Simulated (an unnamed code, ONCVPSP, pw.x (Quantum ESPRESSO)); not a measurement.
## Equation-of-state test of one ONCV potential (Ta (Z = 73))

* Element: Ta
* Generator: ONCVPSP 4.0.1.1 (patched build)
* Type: optimised norm-conserving Vanderbilt (ONCV)
* Functional: PBE
* Relativity: scalar-relativistic
* Frozen core: [Kr] 4d10 4f14 5s2
* Valence charge: 11
* Reference configuration: 5p6 5d3 6s2
* Partial waves: 6s: rc 2.45 bohr, ncon 3, nbas 8, qcut 2.5 1/bohr, 3 projectors, debl 3.4 Ha; 5p: rc 1.75 bohr, ncon 4, nbas 8, qcut 6.3 1/bohr, 2 projectors, debl 2.2 Ha; 5d: rc 2.90 bohr, ncon 4, nbas 8, qcut 4.7 1/bohr, 3 projectors, debl 2.5 Ha
* Local potential: polynomial inside 1.15 bohr (lpopt 3, dvloc0 0 Ha)
* Core correction: Teter function, fcfact 4.75, rcfact 1.05

Atomic tests: cutoffs needed: 10 Ha and 18 Ha (the cutoffs (Ha) at which the residual kinetic energy of the hardest occupied pseudo-wave falls to 1 and 0.1 mHa per electron) The cutoffs count occupied waves only; projector 3 of the s channel, the hardest unoccupied one, needs 68 Ha at the loose tolerance.; ghost test: no bound ghost flagged; GHOST(+) flagged for s at 20.0 eV, s at 234.6 eV; largest excitation error: +72 meV (all-electron minus pseudo) for 5p6 5d2 6s0, out of 4 test configurations.

Crystal test: bcc Ta in pw.x 7.5, no spin, 14³ k-points, Fermi–Dirac smearing 0.01 Ry, cutoffs 50/200 Ry. The reference is all-electron LAPW (unnamed code) with the same functional, mesh and smearing; V0 and B0 come from Birch–Murnaghan fits to the pressures at five volumes. Errors are pseudo minus all-electron; Δ is the rms difference of the E(V) curves that follow from these fits, minima aligned, over ±6 % about the mean V0. Mesh and smearing are coarse, so the numbers serve the comparison and aren't converged zero-temperature values; the lattice is a test structure that the element need not adopt.

```
V (Å³/atom)  P all-electron (GPa)  P pseudo (GPa)
     17.282                 12.43            8.84
     17.737                  6.48            3.34
     18.192                  1.22           -1.52
     18.647                 -3.44           -5.85
     19.102                 -7.57           -9.68
```

All-electron: a0 = 3.321 Å (V0 = 18.31 Å³/atom), B0 = 193.2 GPa.

Pseudopotential: mean pressure error (GPa): -2.80; a0 (Å): 3.305; a0 error (%): -0.48; B0 error (%): -2.1; Δ (meV/atom): 11.1. The largest radius (2.90 bohr) exceeds half the bond length (2.71 bohr), so the spheres overlap, which is one possible source of error among others. The generator flags a localised state at positive energy (s at 20 eV).

At the middle volume, how do free energy and pressure move when the wave cutoff is lowered (ecutrho kept at four times it)?

```json
{"cutoff (Ry)": "22", "shift of F (meV/atom)": "+96.2", "shift of P (GPa)": "-2.07"}
{"cutoff (Ry)": "30", "shift of F (meV/atom)": "+56.1", "shift of P (GPa)": "-1.13"}
{"cutoff (Ry)": "40", "shift of F (meV/atom)": "+4.8", "shift of P (GPa)": "-0.19"}
```

Input at the middle volume:

```
&control
  calculation='scf', prefix='x', pseudo_dir='./', outdir='./tmp', tstress=.true., disk_io='none'
/
&system
  ibrav=0, nat=1, ntyp=1, ecutwfc=50, ecutrho=200, nbnd=13,
  occupations='smearing', smearing='fd', degauss=0.01
/
&electrons
  conv_thr=1e-09, mixing_beta=0.4, electron_maxstep=70
/
ATOMIC_SPECIES
Ta 1.0 Ta.UPF
CELL_PARAMETERS angstrom
  -1.65681297 1.65681297 1.65681297
  1.65681297 -1.65681297 1.65681297
  1.65681297 1.65681297 -1.65681297
ATOMIC_POSITIONS crystal
Ta 0.0000 0.0000 0.0000
K_POINTS automatic
14 14 14 0 0 0
```

```bash
pw.x < Ta.scf.in > Ta.scf.out
```

Lines of the output:

```
Message from routine setup:
     using ibrav=0 with symmetry is DISCOURAGED, use correct ibrav instead
     lattice parameter (alat)  =       5.4229  a.u.
     unit-cell volume          =     122.7657 (a.u.)^3
     number of electrons       =        11.00
     number of Kohn-Sham states=           13
     kinetic-energy cutoff     =      50.0000  Ry
     charge density cutoff     =     200.0000  Ry
     scf convergence threshold =      1.0E-09
     Exchange-correlation= PBE
     number of k points=   104  Fermi-Dirac smearing, width (Ry)=  0.0100
     iteration #  1     ecut=    50.00 Ry     beta= 0.40
     total energy              =     -80.82931772 Ry
     estimated scf accuracy    <       0.02203278 Ry
     iteration #  2     ecut=    50.00 Ry     beta= 0.40
     total energy              =     -80.82880886 Ry
     estimated scf accuracy    <       0.00452594 Ry
     iteration #  3     ecut=    50.00 Ry     beta= 0.40
     total energy              =     -80.82935382 Ry
     estimated scf accuracy    <       0.00017308 Ry
     iteration #  4     ecut=    50.00 Ry     beta= 0.40
     total energy              =     -80.82938711 Ry
     estimated scf accuracy    <       0.00000307 Ry
     iteration #  5     ecut=    50.00 Ry     beta= 0.40
     total energy              =     -80.82938824 Ry
     estimated scf accuracy    <       0.00000071 Ry
     iteration #  6     ecut=    50.00 Ry     beta= 0.40
     total energy              =     -80.82938837 Ry
     estimated scf accuracy    <          1.3E-09 Ry
     iteration #  7     ecut=    50.00 Ry     beta= 0.40
     the Fermi energy is    17.1678 ev
!    total energy              =     -80.82938838 Ry
     estimated scf accuracy    <          8.8E-11 Ry
     smearing contrib. (-TS)   =      -0.00562821 Ry
     The total energy is F=E-TS. E is the sum of the following terms:
     one-electron contribution =      -2.03338717 Ry
     hartree contribution      =       7.32780464 Ry
     xc contribution           =     -15.79589848 Ry
     ewald contribution        =     -70.32227916 Ry
     convergence has been achieved in   7 iterations
          total   stress  (Ry/bohr**3)                   (kbar)     P=      -15.23
     Message from routine punch:
     Nothing written, as per user request (disk_io='none')
```

The run at the middle volume (104 k-points, 7 iterations) took about 19 s on one core of a shared host (Neoverse-N1, 64 threads, 124 GiB, load 60).
